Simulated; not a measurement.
**WC-type LaN: a workflow**

Method: PBEsol, scalar-relativistic; no spin polarisation; PAW, 420 eV, Γ-centred 10×10×10 mesh, 0.05 eV Gaussian smearing. The datasets are the program's generated set soft_2.

This is a trial structure; measured cells of the compound in the Crystallography Open Database are in space group Fm-3m (rock salt).

Starting cell:

```
La N
1.0
     3.42882    0.00000    0.00000
    -1.71441    2.96945    0.00000
     0.00000    0.00000    3.34636
La N
1 1
Direct
  0.00000 0.00000 0.00000
  0.66667 0.33333 0.50000
```

The steps in volume:

```
run   level    k-mesh                    kind  V (Å³/atom)  P (GPa)  E − E(final) (meV/atom)  gap on the mesh (eV)
  1  PBEsol  10×10×10  cell and atoms relaxed        17.17      0.0                      0.0                 metal
```

Cell and atoms are those of this level's equilibrium.

The final structure (symmetry read at 0.01 Å). Symmetry: P-6m2, No. 187, hexagonal system. Conventional cell: a = 3.518 Å, b = 3.518 Å, c = 3.205 Å, α = 90.00°, β = 90.00°, γ = 120.00°. La (site symmetry -6m2) has 6 N at 2.59 Å as nearest neighbours. Around N (site symmetry -6m2) lie 6 La at 2.59 Å. (Shells end 15 % past the nearest neighbour.)

At the final geometry the gap, band path included, is zero (metallic). The equation of state gives B0 = 119 GPa and B0′ = 3.6. Against the elements' standard states, run alike and uncorrected, the formation energy is -1.14 eV/atom. The runs in the table took roughly 0.8 core-minutes.

**What lies behind the numbers.**

Formal charges La³⁺, N³⁻ balance and leave closed shells on every ion, yet the run finds no gap: the anions' valence bands overlap the cations' empty bands by 0.3 eV on the mesh. Semilocal functionals make gaps too small, by up to about 1 eV in such compounds, so the real crystal may have a narrow gap or be a semimetal.

Scalar-relativistic only: spin–orbit splittings of the heavy atoms' levels are missing.
